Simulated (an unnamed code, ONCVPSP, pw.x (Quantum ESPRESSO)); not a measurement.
## Pa (Z = 91): does the ONCV potential hold in the solid?

ONCVPSP 4.0.1.1 (patched build) input, shortened (lines: element, Z, core and valence counts, functional; n l f; lmax; l rc ep ncon nbas qcut; lloc lpopt rc5 dvloc0; l nproj debl; icmod fcfact rcfact), PBE, scalar-relativistic:

```
  Pa 91.00   13    5        4      upf
    1    0    2.00
    2    0    2.00
    2    1    6.00
    3    0    2.00
    3    1    6.00
    3    2   10.00
    4    0    2.00
    4    1    6.00
    4    2   10.00
    4    3   14.00
    5    0    2.00
    5    1    6.00
    5    2   10.00
    5    3    2.00
    6    0    2.00
    6    1    6.00
    6    2    1.00
    7    0    2.00
    3
    0    2.85    0.00    4    8    3.20
    1    2.55    0.00    4    8    5.10
    2    4.00    0.00    4    8    4.00
    3    1.75    0.00    4    9   11.40
    4    3    1.65    2.00
    0    2    3.90
    1    2    0.90
    2    2    3.50
    3    2    0.30
    2    0.60    1.15
```

Atomic tests: cutoffs needed: 42 Ha and 48 Ha (the cutoffs (Ha) at which the residual kinetic energy of the hardest occupied pseudo-wave falls to 1 and 0.1 mHa per electron); ghost test: no bound ghost flagged; GHOST(+) flagged for s at 49.4 eV; configuration tests: 1 of 4 tests not solved or not reliable.

Crystal test: fcc Pa in pw.x 7.5, no spin, 12³ k-points, Fermi–Dirac smearing 0.01 Ry, cutoffs 115/460 Ry. The reference is all-electron LAPW (unnamed code) with the same functional, mesh and smearing; V0 and B0 come from Birch–Murnaghan fits to the pressures at five volumes. Errors are pseudo minus all-electron; Δ is the rms difference of the E(V) curves that follow from these fits, minima aligned, over ±6 % about the mean V0. Mesh and smearing are coarse, so the numbers serve the comparison and aren't converged zero-temperature values; the lattice is a test structure that the element need not adopt.

All-electron: a0 = 4.665 Å (V0 = 25.38 Å³/atom), B0 = 92.7 GPa.

Q: How far does the potential miss the all-electron equation of state?

A: mean pressure error (GPa): +0.73; a0 (Å): 4.677; a0 error (%): +0.26; B0 error (%): -1.3; Δ (meV/atom): 3.9. The largest radius (4.00 bohr) exceeds half the bond length (3.11 bohr), so the spheres overlap, which is one possible source of error among others. Atomic configuration tests: 1 of 4 tests not solved or not reliable.

```
V (Å³/atom)  P all-electron (GPa)  P pseudo (GPa)
     23.947                  6.09            6.93
     24.577                  3.20            3.96
     25.207                  0.66            1.40
     25.837                 -1.58           -0.89
     26.467                 -3.55           -2.91
```

Q: At the middle volume, how do free energy and pressure move when the wave cutoff is lowered (ecutrho kept at four times it)?

A:

| cutoff (Ry) | shift of F (meV/atom) | shift of P (GPa) |
| --- | --- | --- |
| 52 | +1510.8 | -24.49 |
| 69 | +263.7 | -9.57 |
| 92 | +7.1 | -0.52 |

Input at the middle volume:

```
&control
  calculation='scf', prefix='x', pseudo_dir='./', outdir='./tmp', tstress=.true., disk_io='low'
/
&system
  ibrav=0, nat=1, ntyp=1, ecutwfc=115, ecutrho=460, nbnd=14,
  occupations='smearing', smearing='fd', degauss=0.01
/
&electrons
  conv_thr=1e-09, mixing_beta=0.4, electron_maxstep=70
/
ATOMIC_SPECIES
Pa 1.0 Pa.UPF
CELL_PARAMETERS angstrom
  0.00000000 2.32718221 2.32718221
  2.32718221 0.00000000 2.32718221
  2.32718221 2.32718221 0.00000000
ATOMIC_POSITIONS crystal
Pa 0.0000 0.0000 0.0000
K_POINTS automatic
12 12 12 0 0 0
```

```bash
pw.x < Pa.scf.in > Pa.scf.out
```

Lines of the output:

```
Message from routine setup:
     using ibrav=0 with symmetry is DISCOURAGED, use correct ibrav instead
     lattice parameter (alat)  =       6.2193  a.u.
     unit-cell volume          =     170.1053 (a.u.)^3
     number of electrons       =        13.00
     number of Kohn-Sham states=           14
     kinetic-energy cutoff     =     115.0000  Ry
     charge density cutoff     =     460.0000  Ry
     scf convergence threshold =      1.0E-09
     Exchange-correlation= PBE
     number of k points=    72  Fermi-Dirac smearing, width (Ry)=  0.0100
     iteration #  1     ecut=   115.00 Ry     beta= 0.40
     total energy              =    -113.85318905 Ry
     estimated scf accuracy    <       0.43527641 Ry
     iteration #  2     ecut=   115.00 Ry     beta= 0.40
     total energy              =    -113.93361962 Ry
     estimated scf accuracy    <       0.00123521 Ry
     iteration #  3     ecut=   115.00 Ry     beta= 0.40
     total energy              =    -113.93478202 Ry
     estimated scf accuracy    <       0.00074020 Ry
     iteration #  4     ecut=   115.00 Ry     beta= 0.40
     total energy              =    -113.93471566 Ry
     estimated scf accuracy    <       0.00125893 Ry
     iteration #  5     ecut=   115.00 Ry     beta= 0.40
     total energy              =    -113.93500355 Ry
     estimated scf accuracy    <       0.00002117 Ry
     iteration #  6     ecut=   115.00 Ry     beta= 0.40
     total energy              =    -113.93499542 Ry
     estimated scf accuracy    <       0.00010238 Ry
     iteration #  7     ecut=   115.00 Ry     beta= 0.40
     total energy              =    -113.93501475 Ry
     estimated scf accuracy    <          7.6E-09 Ry
     iteration #  8     ecut=   115.00 Ry     beta= 0.40
     the Fermi energy is    20.0574 ev
!    total energy              =    -113.93501481 Ry
     estimated scf accuracy    <          5.1E-10 Ry
     smearing contrib. (-TS)   =      -0.00834734 Ry
     The total energy is F=E-TS. E is the sum of the following terms:
     one-electron contribution =       7.04513907 Ry
     hartree contribution      =       7.18686242 Ry
     xc contribution           =     -40.06316811 Ry
     ewald contribution        =     -88.09550084 Ry
     convergence has been achieved in   8 iterations
          total   stress  (Ry/bohr**3)                   (kbar)     P=       14.01
```

The run at the middle volume (72 k-points, 8 iterations) took about 2.1 min on one core of a shared host (Neoverse-N1, 64 threads, 124 GiB, load 55).
